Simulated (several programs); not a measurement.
## Many methods on one cell: SnTe (honeycomb monolayer)

SnTe as a honeycomb monolayer, relaxed with r2SCAN in the unnamed code, was computed with several methods. The sheet's in-plane cell has a = 4.155 Å, b = 4.155 Å (γ = 120.0°), and its outermost atoms lie 1.67 Å apart along the normal. Sn has 3 Te at 2.92 Å; Te has 3 Sn at 2.92 Å. All values are calculated for a non-magnetic cell, which may be hypothetical.

```
Sn Te
1.0
     4.15507    0.00000    0.00000
    -2.07754    3.59840    0.00000
     0.00000    0.00000   27.15936
Sn Te
1 1
Cartesian
  0.0000 2.3989 7.3667
  2.0775 1.1995 9.0333
```
Two periodic directions, a and b.

Gaps and times are for a single point on this cell. Times are rough, from shared hosts (AMD EPYC 7R13 Processor; Arm Neoverse N1; NVIDIA H100 80GB HBM3), and each method has its own mesh and cell size. PM6 (MOPAC), PM7 (MOPAC), GFN1-xTB (tblite), GFN2-xTB (tblite) treat a cluster of cells at its zone centre, which samples few k points: where these miss a band edge, the gap comes out too large for that reason alone. Gaps from k meshes are read at a limited set of points (mesh, symmetry points, PBE's band edges), so each method's own least gap may be somewhat smaller. xTB and the PM methods were fitted mostly to molecules, and can miss a solid's gap by electronvolts. Minimal bases can be far off for gaps. Times of the plane-wave ladder aren't listed, since it ran on unlike processors and cards. GLLB-SC's gap includes the derivative discontinuity. d marks a direct gap, i an indirect one (no mark: not told apart), a dash a value that wasn't computed or didn't pass its checks.

```
                              method              kind  gap (eV)  atoms computed  processor time
                         PM7 (MOPAC)    semi-empirical      9.31         cluster               –
                         PM6 (MOPAC)    semi-empirical      5.96         cluster               –
                   GFN1-xTB (tblite)     tight binding      2.36         cluster               –
                   GFN2-xTB (tblite)     tight binding      2.43         cluster               –
              PBE/single zeta (GPAW)       small basis    2.01 i               2               –
light PBE (260 eV and a coarse mesh)  light plane-wave    1.93 i               2           7.6 s
                                 LDA         semilocal    1.84 i               2               –
                             PBE+SOC         semilocal    1.62 i               2               –
                                 PBE         semilocal    1.93 i               2               –
                             r2SCAN0            hybrid    3.37 i               2               –
                             LC-ωPBE            hybrid    6.64 i               2               –
                               HSE06            hybrid    2.53 i               2               –
                                PBE0            hybrid    3.17 i               2               –
                           HSE06+SOC            hybrid    2.19 i               2               –
                              r2SCAN         semilocal    2.26 i               2               –
                      GLLB-SC (GPAW)   model potential      3.17               2               –
```

Against HSE06 (2.53 eV) and with closed or daggered gaps left aside, the nearest gap at the points sampled is that of GFN2-xTB (tblite) (-0.10 eV) and the farthest that of PM7 (MOPAC) (+6.78 eV). HSE06 is only a yardstick of convenience, and nearness to it can be luck.

Only the rows marked +SOC include spin-orbit coupling.
